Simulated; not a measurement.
**SiC with Fe replacing C — 57Fe Mössbauer parameters**

Cell: a supercell of SiC (space group P6_3mc) built from a COD entry, with the ions relaxed around the defect (PBE).

```xyz
48
Lattice="6.1900 0.0000 0.0000 -3.0950 5.3607 0.0000 0.0000 0.0000 15.1700" Properties=species:S:1:pos:R:3 pbc="T T T"
Si    0.0021   -0.1341    1.8137
Si   -1.6657    2.7516    1.8129
Si    3.0966    0.0014    1.8747
Si    1.6742    2.7545    1.8110
Si    0.0016   -0.0019    9.4911
Si   -1.5488    2.6835    9.4912
Si    3.0966    0.0016    9.5215
Si    1.5519    2.6835    9.4912
Si    0.0010    1.7878    4.6441
Si   -1.5436    4.4699    4.4334
Si    3.0965    1.7859    4.4338
Si    1.5470    4.4698    4.4337
Si    1.5394    0.9001   12.0029
Si    0.0013    3.5645   12.0029
Si    4.6536    0.9004   12.0029
Si    3.0963    3.5751   11.9999
Si    0.0017    1.7888   14.5651
Si   -1.5449    4.4697   14.4777
Si    3.0969    1.7867   14.4770
Si    1.5478    4.4703   14.4773
Si    1.5654    0.8855    6.9968
Si    0.0016    3.5941    6.9968
Si    4.6278    0.8855    6.9969
Si    3.0965    3.5751    6.9560
C     0.0015   -0.0343   -0.0773
C    -1.5774    2.7001   -0.0776
C     3.0964    0.0016   -0.0361
C     1.5812    2.7007   -0.0783
C     0.0016   -0.0018    7.5974
C    -1.5487    2.6833    7.5975
C     3.0966    0.0015    7.6537
C     1.5517    2.6833    7.5975
Fe    0.0056    1.7931    2.5387
C    -1.5295    4.4788    2.5408
C     3.0974    1.7693    2.5411
C     1.5332    4.4798    2.5409
C     1.5425    0.8986   10.1192
C     0.0015    3.5679   10.1192
C     4.6507    0.8987   10.1192
C     3.0965    3.5753   10.1140
C     0.0016    1.7886   12.6506
C    -1.5401    4.4720   12.6008
C     3.0964    1.7808   12.6002
C     1.5426    4.4722   12.6005
C     1.5848    0.8741    5.1284
C     0.0016    3.6164    5.1283
C     4.6080    0.8740    5.1286
C     3.0967    3.5751    5.0580
```

Sites (sets of like atoms) are named by element and the number of their first atom in this list.

Computed with an electronic-structure code: DFT, r2SCAN, plane waves and PAW, scalar-relativistic, collinear spin, 500 eV cutoff, Γ-centred 4×4×2 k-points, Fermi–Dirac smearing 0.01 eV, cell charge -1. Start moments as typed (μB): 5 on each Fe, none on the rest. The program fits them to the shells of the files, so those used differ somewhat.

Isomer shifts (against α-Fe) follow from the electron density at the nucleus, δ = α(ρ − ρ₀), with α = -0.330 mm s⁻¹ a₀³ and ρ₀ = 14889.24 a₀⁻³ from a line fitted to 9 measured compounds at this level of theory (rms miss 0.08 mm/s). ΔE_Q = ½eQV_zz(1 + η²/3)^½ with Q = 0.160 b for the 14.4 keV state.

(1) Give the isomer shift and quadrupole splitting of each Fe site.

Results:

(1) 

```tsv
site	atoms	first shell	ρ − ρ₀ (a₀⁻³)	δ (mm/s)	ΔE_Q (mm/s)	η
Fe	33	4 Si at 2.06–2.11 Å; also 12 C at 3.09–3.19 Å	2.55	-0.84	0.38	0.02
```



The defect repeats with the cell of 48 atoms, so it feels its images: sites between two images don't show the values beside a lone defect, and zeros or small values of η there can come from the images' arrangement. A uniform background compensates the cell's charge. The defect cell has no gap above 0.1 eV on its mesh, so the values can hang on the smearing and the k-mesh. The program didn't check the stability of this electronic state in full, so a lower one may lie near. With these PAW files V_zz is typically within 2 to 3 % of all-electron values, but misses above 10 % occur on Fe. The run lost most of its start moments on Fe; a state with other moments may lie lower. Shifts outside the range of the fitted compounds (-0.1 to 1.5 mm/s for Fe) are extrapolations.

A run of the calculation behind this (48 atoms in its input) needed 12 min on 4 threads of Arm Neoverse V1, with a peak memory of 4.8 GiB. Launch command: `dft run input.yaml --threads 4 --pin off --max-ram 10240MiB --backend cpu --events-out ev --progress --plain --runs-dir out`. The host was shared, and the program was a development build.
